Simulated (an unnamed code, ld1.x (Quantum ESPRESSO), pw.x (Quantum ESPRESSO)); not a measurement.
radium (Ra): one change to the TM potential, in the atom and in the bcc crystal

ld1.x (Quantum ESPRESSO) 7.5 input, shortened:

```
&input
   title='Ra', zed=88., rel=1, dft='PBE', iswitch=3,
   config='[Rn] 6d0 7s1.5 7p0.5'
 /
 &inputp
   pseudotype=2, tm=.true., lloc=0,
   nlcc=.false.
 /
3
7P  2  1   0.50   0.00  4.20  4.20  0.0
6D  3  2   0.00   0.00  4.20  4.20  0.0
7S  1  0   1.50   0.00  3.30  3.30  0.0
 &test
   configts(1)='6d0 7s1.5 7p0.5'
 /
```

Change: all radii scaled by about 1.08 (s 3.56, p 4.54, d 4.54 bohr).

Cutoffs, loose and tight: the cutoffs (Ry, on a coarse ladder) from which the occupation-weighted sum of valence levels, in a spherical-Bessel basis at the reference potential, stays within 10 and 1 mRy of its value at 400 Ry. They do not see the model core or the augmentation charge, which bear on the density cutoff. Test errors are all-electron minus pseudo excitation energies from the reference, over the configurations 6d0 7s2 7p0; 6d0 7s1 7p0; 6d0 7s1.5 7p0; 6d0.5 7s1.5 7p0; 6d1 7s1 7p0; 6d1 7s0 7p0; 6d0 7s1 7p1; variants that change the core or the reference have their own tests.

Crystal test: bcc Ra in pw.x 7.5, no spin, 9³ k-points, Fermi–Dirac smearing 0.01 Ry, cutoffs set for each file from its atomic test. The reference is all-electron LAPW (unnamed code) with the same functional, mesh and smearing; V0 and B0 come from Birch–Murnaghan fits to the pressures at five volumes. Errors are pseudo minus all-electron; Δ is the rms difference of the E(V) curves that follow from these fits, minima aligned, over ±6 % about the mean V0. Mesh and smearing are coarse, so the numbers serve the comparison and aren't converged zero-temperature values; the lattice is a test structure that the element need not adopt.

All-electron: a0 = 5.221 Å (V0 = 71.15 Å³/atom), B0 = 7.5 GPa.

Q: Does the change bring the crystal closer to the all-electron result?

A: The mean pressure error goes from -0.26 to -0.20 GPa, so the change moves the solid closer to the all-electron pressures.

| quantity | base | changed |
| --- | --- | --- |
| outcome (atom) | generated | generated |
| cutoff, loose (atom) | 6 Ry | 6 Ry |
| cutoff, tight (atom) | 12 Ry | 8 Ry |
| bound ghosts (atom) | none | none |
| largest test error (meV) (atom) | +218 | +193 |
| cutoffs in pw.x (Ry) | 35/140 | 35/140 |
| a0 (Å) | 5.171 | 5.186 |
| a0 error (%) | -0.96 | -0.67 |
| B0 error (%) | -15.0 | -15.5 |
| Δ (meV/atom) | 3.2 | 2.3 |
| mean pressure error (GPa) | -0.26 | -0.20 |

Base: This is a poor potential for the solid. The logarithmic derivative shows an extra or strongly shifted pseudo pole above the reference energy (s near 1.47 Ry). Changed file: The largest radius (4.54 bohr) exceeds half the bond length (4.21 bohr), so the spheres overlap, which is one possible source of error among others. This is a poor potential for the solid. The atomic cutoffs weigh occupied waves only.

Cost: two of the runs behind this needed 1.7 s of wall time each, on one thread of Arm Neoverse V2. The machines were shared with other jobs.
